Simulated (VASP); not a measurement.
# Sn: interstitial Li from one void to a neighbouring one, part 2 of 4

How hard is this move in Sn: interstitial Li from one void to a neighbouring one? Both ends are relaxed first, then a band of images between them. The start is a computed cell from the Materials Project.

VASP 6.6.1, plane waves and PAW; the level of theory is named at each step.

So far. Step 2 (Relax the host): The run ended after 2 ionic steps, 0.005 eV below its first step, once forces and stress met EDIFFG = -0.02.

### 3. Relax the start

This step: PBE; plane waves and PAW (Sn, Li) (VASP 6.6.1).

System of this step: LiSn24. The cell holds 25 atoms: 24 Sn and 1 Li. Cell: a = 8.985 Å, b = 13.477 Å, c = 8.985 Å, α = 97.4°, β = 97.4°, γ = 137.9°. It derives from Sn. Nearest the centre at fractional (0.083, 0.208, 0.021): Li25 at 0.58 Å, Sn15 at 2.27 Å, Sn1 at 2.28 Å, Sn3 at 2.30 Å, Sn20 at 2.33 Å, Sn19 at 2.78 Å, Sn9 at 2.80 Å, Sn16 at 3.62 Å.

A path needs two true minima; the start is relaxed with symmetry off.

Contents of INCAR:

```
SYSTEM = LiSn24
PREC = Normal
ENCUT = 280
EDIFF = 1E-05
NELM = 120
ISMEAR = 1
SIGMA = 0.15
LREAL = Auto
ALGO = Fast
GGA = PE
NBANDS = 66
LORBIT = 11
LWAVE = .FALSE.
LCHARG = .FALSE.
KPAR = 3
LASPH = .TRUE.
IBRION = 2
NSW = 60
ISIF = 2
EDIFFG = -0.05
POTIM = 0.4
MAXMIX = 40
ISYM = 0
```

Contents of POSCAR:

```
LiSn24
1.0
   -5.9300088626      5.9300088626      3.2243745678
    8.8950132939     -8.8950132939      4.8365618517
    5.9300088626      5.9300088626     -3.2243745678
Sn Li
24 1
Direct
    0.0024103358      0.0010717211      0.0019682978
    0.0029111118     -0.0005421254      0.4993291724
    0.0021106379      0.3334834610      0.0000744769
    0.0017434924      0.3347943798      0.5005439364
   -0.0017699548      0.6648419039     -0.0015166319
   -0.0008400336      0.6667352258      0.5010768421
    0.4995915389     -0.0008622067     -0.0017522751
    0.5053044604      0.0017716477      0.5017174695
    0.4962724509      0.3299240195     -0.0077574517
    0.5010342715      0.3333080276      0.4996483185
    0.4969536616      0.6682668646      0.0016961492
    0.5031469692      0.6703341420      0.5045353635
    0.3727401593      0.0831017218      0.2463539995
    0.3708113262      0.0820432609      0.7481141041
    0.3731020571      0.4163824919      0.2482853393
    0.3734898093      0.4157272104      0.7502210271
    0.3774978802      0.7513308876      0.2525040688
    0.3746786588      0.7480433552      0.7498540003
    0.8760287113      0.0862124462      0.2496751661
    0.8719206667      0.0826617638      0.7478603534
    0.8724138831      0.4146967330      0.2505512532
    0.8738890006      0.4144566855      0.7484691616
    0.8711672961      0.7468557543      0.2516779488
    0.8761424261      0.7496708277      0.7524941532
    0.0020545705      0.1662791504      0.0415678966
```

Contents of KPOINTS:

```
Automatic mesh
0
Gamma
3 2 2
0 0 0
```

The projector-augmented-wave data sets are Sn and Li (PBE family, release 64).

On the command line:

```bash
$ mpirun -np 3 vasp_std
```

The log of the run:

```text
[banner, memory and clock lines left out]
running    3 mpi-ranks, on    1 nodes
 distrk:  each k-point on    1 cores,    3 groups
 distr:  one band on    1 cores,    1 groups

 POSCAR found type information on POSCAR SnLi
 POSCAR found :  2 types and      25 ions
 LDA part: xc-table for (Slater+PW92), standard interpolation
|                                                                             |
|           W    W    AA    RRRRR   N    N  II  N    N   GGGG   !!!           |
|           W    W   A  A   R    R  NN   N  II  NN   N  G    G  !!!           |
|           W    W  A    A  R    R  N N  N  II  N N  N  G       !!!           |
|           W WW W  AAAAAA  RRRRR   N  N N  II  N  N N  G  GGG   !            |
|           WW  WW  A    A  R   R   N   NN  II  N   NN  G    G                |
|           W    W  A    A  R    R  N    N  II  N    N   GGGG   !!!           |
|                                                                             |
|     Your reciprocal lattice and k-lattice belong to different lattice       |
|     classes:                                                                |
|                                                                             |
|        The reciprocal lattice is triclinic,                                 |
|        whereas your k-lattice is base-centered monoclinic.                  |
|                                                                             |
|     Results are often still useful ...                                      |
|                                                                             |

 POSCAR, INCAR and KPOINTS ok, starting setup
 FFT: planning ... GRIDC
 FFT: planning ... GRID_SOFT
 FFT: planning ... GRID
 WAVECAR not read
 entering main loop
       N       E                     dE             d eps       ncg     rms          rms(c)
DAV:   1     0.247576395562E+03    0.24758E+03   -0.22714E+04  1056   0.696E+02
DAV:   2    -0.660282852036E+02   -0.31360E+03   -0.29662E+03  1230   0.126E+02
DAV:   3    -0.925015050418E+02   -0.26473E+02   -0.25110E+02  1392   0.366E+01
DAV:   4    -0.932702837836E+02   -0.76878E+00   -0.75421E+00  1288   0.609E+00
DAV:   5    -0.932899858944E+02   -0.19702E-01   -0.19648E-01  1342   0.911E-01    0.884E+00
RMM:   6    -0.919167985616E+02    0.13732E+01   -0.24480E+00  1056   0.250E+00    0.509E+00
RMM:   7    -0.917556245919E+02    0.16117E+00   -0.87198E-01  1068   0.176E+00    0.203E+00
RMM:   8    -0.917237287013E+02    0.31896E-01   -0.10584E-01  1086   0.954E-01    0.236E-01
RMM:   9    -0.917259711496E+02   -0.22424E-02   -0.36446E-02  1180   0.406E-01    0.130E-01
RMM:  10    -0.917256547983E+02    0.31635E-03   -0.32794E-03  1072   0.148E-01    0.485E-02
RMM:  11    -0.917257769207E+02   -0.12212E-03   -0.83042E-04  1124   0.728E-02    0.129E-02
RMM:  12    -0.917257805033E+02   -0.35826E-05   -0.19448E-04  1119   0.321E-02    0.502E-03
RMM:  13    -0.917257827457E+02   -0.22424E-05   -0.39784E-05   803   0.140E-02
   1 F= -.91725783E+02 E0= -.91729785E+02  d E =-.917258E+02
 curvature:   0.00 expect dE= 0.000E+00 dE for cont linesearch  0.000E+00
 trial: gam= 0.00000 g(F)=  0.811E+00 g(S)=  0.000E+00 ort = 0.000E+00 (trialstep = 0.100E+01)
 search vector abs. value=  0.811E+00
 bond charge predicted
       N       E                     dE             d eps       ncg     rms          rms(c)
DAV:   1    -0.923115678449E+02   -0.58579E+00   -0.52793E+00  1184   0.604E+00    0.738E-01
RMM:   2    -0.923429979510E+02   -0.31430E-01   -0.43831E-01  1056   0.166E+00    0.253E-01
RMM:   3    -0.923484189823E+02   -0.54210E-02   -0.64671E-02  1137   0.643E-01    0.104E-01
RMM:   4    -0.923492080938E+02   -0.78911E-03   -0.89280E-03  1148   0.245E-01    0.702E-02
RMM:   5    -0.923491906289E+02    0.17465E-04   -0.16271E-03  1090   0.115E-01    0.232E-02
RMM:   6    -0.923492318002E+02   -0.41171E-04   -0.41019E-04  1157   0.535E-02    0.103E-02
RMM:   7    -0.923492355766E+02   -0.37764E-05   -0.64147E-05   881   0.235E-02
   2 F= -.92349236E+02 E0= -.92352165E+02  d E =-.623453E+00
[... from here on, the cycles between the ionic steps are left out ...]
   3 F= -.92699199E+02 E0= -.92699566E+02  d E =-.973416E+00
   4 F= -.92716447E+02 E0= -.92717003E+02  d E =-.990664E+00
   5 F= -.92819758E+02 E0= -.92821029E+02  d E =-.103311E+00
   6 F= -.92880130E+02 E0= -.92882454E+02  d E =-.163683E+00
   7 F= -.92920725E+02 E0= -.92923547E+02  d E =-.405950E-01
   8 F= -.92943241E+02 E0= -.92946832E+02  d E =-.631114E-01
   9 F= -.92963502E+02 E0= -.92967474E+02  d E =-.202607E-01
  10 F= -.92973630E+02 E0= -.92978014E+02  d E =-.303886E-01
  11 F= -.92981097E+02 E0= -.92985521E+02  d E =-.746679E-02
  12 F= -.92984036E+02 E0= -.92988482E+02  d E =-.104057E-01
  13 F= -.92990268E+02 E0= -.92994657E+02  d E =-.623221E-02
  14 F= -.92993736E+02 E0= -.92998050E+02  d E =-.970023E-02
  15 F= -.92993948E+02 E0= -.92998239E+02  d E =-.991296E-02
 curvature:  -8.04 expect dE=-0.155E-01 dE for cont linesearch -0.824E-08
 trial: gam= 0.85380 g(F)=  0.193E-02 g(S)=  0.000E+00 ort = 0.228E-05 (trialstep = 0.363E+01)
 search vector abs. value=  0.564E-02
 bond charge predicted
       N       E                     dE             d eps       ncg     rms          rms(c)
DAV:   1    -0.929973477285E+02   -0.34023E-02   -0.38096E-01  1062   0.159E+00    0.125E-01
RMM:   2    -0.929988724441E+02   -0.15247E-02   -0.16371E-02  1056   0.336E-01    0.103E-01
RMM:   3    -0.929989939488E+02   -0.12150E-03   -0.28323E-03  1122   0.134E-01    0.478E-02
RMM:   4    -0.929990030494E+02   -0.91006E-05   -0.56051E-04  1116   0.577E-02    0.201E-02
RMM:   5    -0.929990069931E+02   -0.39437E-05   -0.13374E-04  1142   0.277E-02    0.124E-02
RMM:   6    -0.929990049038E+02    0.20893E-05   -0.33734E-05   776   0.140E-02
  16 F= -.92999005E+02 E0= -.93003114E+02  d E =-.505643E-02
 trial-energy change:   -0.005056  1 .order   -0.004954   -0.007010   -0.002897
 step:   5.7076(harm=  6.1960)  dis= 0.02336  next Energy=   -92.999850 (dE=-0.590E-02)
 reached required accuracy - stopping structural energy minimisation
```

It took 4.1 min on 3 MPI ranks of AMD EPYC 9R45, shared host; peak memory 1.1 GiB.

Parts of OUTCAR (step 3):

```text
 Found      8 irreducible k-points:

   k-points           NKPTS =      8   k-points in BZ     NKDIM =      8   number of bands    NBANDS=     66

   dimension x,y,z NGX =    40 NGY =   56 NGZ =   40
   dimension x,y,z NGXF=    80 NGYF=  112 NGZF=   80

   ENCUT  =  280.0 eV  20.58 Ry    4.54 a.u.  12.26 18.39 12.26*2*pi/ulx,y,z

   NELECT =      97.0000    total number of electrons

 E-fermi :   5.0717

 k-point     1 :       0.0000    0.0000    0.0000
  band No.  band energies     occupation
    ...
     43       3.8631      2.00000
     44       3.9699      2.00000
     45       4.1146      2.00000
     46       4.1816      2.00000
     47       5.0662      1.06210
     48       5.1409      0.30360
     49       5.2141     -0.03824
     50       5.3086     -0.04804
     51       5.3648     -0.01847
     52       5.4232     -0.00453
    ...

 k-point     2 :       0.3333    0.0000   -0.0000
  band No.  band energies     occupation
    ...
     45       4.3958      2.00000
     46       4.4848      2.00000
     47       4.8088      2.03267
     48       4.8849      2.07079
     49       5.0458      1.28667
     50       5.1740      0.09283
     51       5.2278     -0.05777
     52       5.3078     -0.04853
     53       5.5125     -0.00026
     54       5.7187     -0.00000
    ...

  Total        9.3501784      8.9044015      1.3519045      1.2211586      1.2511350      2.9752660
  in kB       22.0202911     20.9704570      3.1838250      2.8759096      2.9465061      7.0069491
  external PRESSURE =      15.3915244 kB  Pullay stress =       0.0000000 kB

  energy-cutoff  :      280.00
  volume of cell :      680.31
      direct lattice vectors                 reciprocal lattice vectors
    -5.930008863  5.930008863  3.224374568    -0.000000000  0.084316906  0.155068833
     8.895013294 -8.895013294  4.836561852     0.056211271  0.000000000  0.103379222
     5.930008863  5.930008863 -3.224374568     0.084316906  0.084316906  0.000000000

 POSITION                                       TOTAL-FORCE (eV/Angst)
 -----------------------------------------------------------------------------------
      8.64568      3.17075      4.69532         0.017498     -0.010766      0.009146
     11.72193     -5.77416      3.18773         0.009303      0.005998     -0.008004
      9.08756      2.72360     -1.47135         0.003850     -0.033630      0.006956
      5.94253      0.02670      0.06552        -0.014849     -0.014021     -0.006993
     11.80786      0.00355      0.02274        -0.022924      0.006167     -0.001746
      8.85815     -2.93229      1.66921         0.009818     -0.006324     -0.016838
     -2.97667      3.03486      1.69372         0.010562     -0.001980     -0.000005
      8.92713     -3.03348      4.76178         0.002164      0.003269     -0.005246
      0.05172     -0.01527      3.17182        -0.002601      0.013301      0.018045
      2.96287      2.88846      1.52881         0.011129     -0.026156      0.001208
      2.97107     -2.95122      4.82703         0.022777      0.000793     -0.002493
      6.04275      0.00321      3.24033         0.009500     -0.012666     -0.001300
     -0.02758      3.00897      0.85849         0.018656     -0.024483     -0.001178
      3.01968      6.01216     -0.79987         0.004238      0.034053      0.014024
      3.12082      0.02338      2.57818        -0.003583      0.006306     -0.019545
      5.97372      2.98868      0.80811        -0.028057     -0.001725      0.037007
      5.93441     -2.97443      3.96827         0.010969     -0.016078      0.016578
      8.97482      0.03755      2.42822         0.018947     -0.011891     -0.009328
     -2.82302      6.12406      2.23150        -0.026363      0.016514      0.014266
     -0.18799      8.67911      0.86310         0.010536      0.013837      0.002320
      0.06279      2.94226      3.97629        -0.018404      0.004754      0.005124
      2.94216      5.76137      2.44926         0.003880      0.008458     -0.009659
      2.86534     -0.01512      5.63746        -0.011430      0.022033     -0.010052
      5.79760      2.95719      3.95229        -0.021396      0.019051     -0.014379
      1.68961     -1.31353      0.72262        -0.014221      0.005186     -0.017908
 -----------------------------------------------------------------------------------
    total drift:                               -0.010552      0.021347      0.013093

  FREE ENERGIE OF THE ION-ELECTRON SYSTEM (eV)
  ---------------------------------------------------
  free  energy   TOTEN  =       -92.9990049038 eV

  energy  without entropy=      -93.0113311298  energy(sigma->0) =      -93.00311365

 total charge
# of ion       s       p       d       tot
------------------------------------------
    1        1.485   1.442   0.094   3.021
    2        1.468   1.470   0.106   3.044
    3        1.484   1.446   0.097   3.027
    4        1.476   1.423   0.099   2.998
    5        1.477   1.418   0.099   2.995
    6        1.478   1.433   0.105   3.016
    7        1.478   1.427   0.097   3.002
    8        1.470   1.458   0.106   3.034
    9        1.478   1.404   0.094   2.976
   10        1.479   1.417   0.097   2.994
   11        1.466   1.473   0.106   3.046
   12        1.475   1.446   0.106   3.027
   13        1.471   1.458   0.107   3.036
   14        1.475   1.421   0.099   2.996
   15        1.480   1.448   0.094   3.021
   16        1.472   1.446   0.101   3.019
   17        1.477   1.439   0.103   3.019
   18        1.479   1.426   0.101   3.007
   19        1.486   1.425   0.093   3.004
   20        1.490   1.412   0.090   2.992
   21        1.472   1.455   0.104   3.031
   22        1.466   1.457   0.105   3.029
   23        1.473   1.453   0.107   3.033
   24        1.469   1.468   0.106   3.043
   25        0.131   0.233   0.000   0.364
--------------------------------------------------
tot         35.555  34.798   2.419  72.773

[... 1 part as in an earlier step ...]

[... 7 further parts left out ...]
```

This run has no spin polarisation. Its electron count is odd, so without a moment it is a metal by construction.

Relaxation path:

| step | energy less that of the first step (eV) | largest force (eV/Å) |
| --- | --- | --- |
| 1 | 0.0000 | 2.6984 |
| 2 | -0.6235 | 1.4123 |
| 3 | -0.9734 | 0.8482 |
| 4 | -0.9907 | 0.6919 |
| 5 | -1.0940 | 0.4314 |
| 6 | -1.1543 | 0.3828 |
| 7 | -1.1949 | 0.1840 |
| 8 | -1.2175 | 0.2340 |
| 9 | -1.2377 | 0.1315 |
| 10 | -1.2478 | 0.1075 |
| 11 | -1.2553 | 0.0802 |
| 12 | -1.2583 | 0.0991 |
| 13 | -1.2645 | 0.0545 |
| 14 | -1.2680 | 0.0780 |
| 15 | -1.2682 | 0.0968 |
| 16 | -1.2732 | 0.0465 |

The atoms that moved most (Å):

| atom | dx | dy | dz | length |
| --- | --- | --- | --- | --- |
| Sn1 | -0.256 | 0.189 | -0.148 | 0.351 |
| Sn3 | 0.203 | -0.253 | 0.134 | 0.351 |
| Sn19 | 0.124 | 0.215 | -0.205 | 0.322 |
| Sn20 | -0.188 | -0.191 | 0.063 | 0.275 |
| Sn15 | 0.157 | 0.042 | 0.162 | 0.230 |
| Sn2 | -0.112 | 0.138 | -0.046 | 0.183 |
| Sn22 | -0.001 | -0.173 | 0.040 | 0.177 |
| Sn24 | -0.138 | -0.032 | -0.072 | 0.159 |

Final coordinates:

```cif
data_structure
_symmetry_space_group_name_H-M 'P 1'
_symmetry_Int_Tables_number 1
_cell_length_a 8.9848
_cell_length_b 13.4772
_cell_length_c 8.9848
_cell_angle_alpha 97.400
_cell_angle_beta 97.400
_cell_angle_gamma 137.938
_cell_volume 680.31
loop_
_atom_site_label
_atom_site_type_symbol
_atom_site_fract_x
_atom_site_fract_y
_atom_site_fract_z
_atom_site_occupancy
Sn1 Sn 0.99545 0.97138 0.99632 1
Sn2 Sn 0.00746 0.98845 0.50150 1
Sn3 Sn 0.00148 0.35872 0.99588 1
Sn4 Sn 0.01241 0.34081 0.50331 1
Sn5 Sn 0.00383 0.66609 0.99590 1
Sn6 Sn 0.01160 0.67049 0.49965 1
Sn7 Sn 0.51853 0.00777 0.00491 1
Sn8 Sn 0.48263 0.99407 0.49693 1
Sn9 Sn 0.49056 0.33081 0.00307 1
Sn10 Sn 0.48062 0.32459 0.49337 1
Sn11 Sn 0.49968 0.66602 0.00167 1
Sn12 Sn 0.50275 0.67465 0.50978 1
Sn13 Sn 0.38683 0.08720 0.25138 1
Sn14 Sn 0.38289 0.08705 0.76154 1
Sn15 Sn 0.40177 0.44196 0.26511 1
Sn16 Sn 0.37731 0.41933 0.75568 1
Sn17 Sn 0.36456 0.74382 0.24958 1
Sn18 Sn 0.37971 0.75551 0.75990 1
Sn19 Sn 0.86240 0.07201 0.27833 1
Sn20 Sn 0.86563 0.07866 0.71595 1
Sn21 Sn 0.86468 0.41460 0.25338 1
Sn22 Sn 0.86558 0.41859 0.73385 1
Sn23 Sn 0.87292 0.74386 0.24032 1
Sn24 Sn 0.86222 0.73447 0.73818 1
Li25 Li 0.00130 0.16968 0.03171 1
```

This step gave:

* electronic cycles: 103
* electrons: 97
* free energy (TOTEN): -92.9990 eV
* energy at zero smearing: -93.0031 eV
* Fermi energy: 5.072 eV

The run ended after 16 ionic steps, 1.273 eV below its first step, once the forces on the free atoms met EDIFFG = -0.05.

(Part 2 of 4 ends here.)

[Lines on the potential files, build, host, timing and source positions are cut from VASP's logs without a mark.]

[Logs are printed without paths, hosts, clocks, repeated set-up lines and the standing remarks that a program may print on its own settings, such as how far it seeks lower states.]

[Hosts, paths, dates, database ids (printed as entryN), source tags and the programs' standing remarks are cut or masked in the printed files.]

[Runs that stopped without an error message from VASP are left out.]
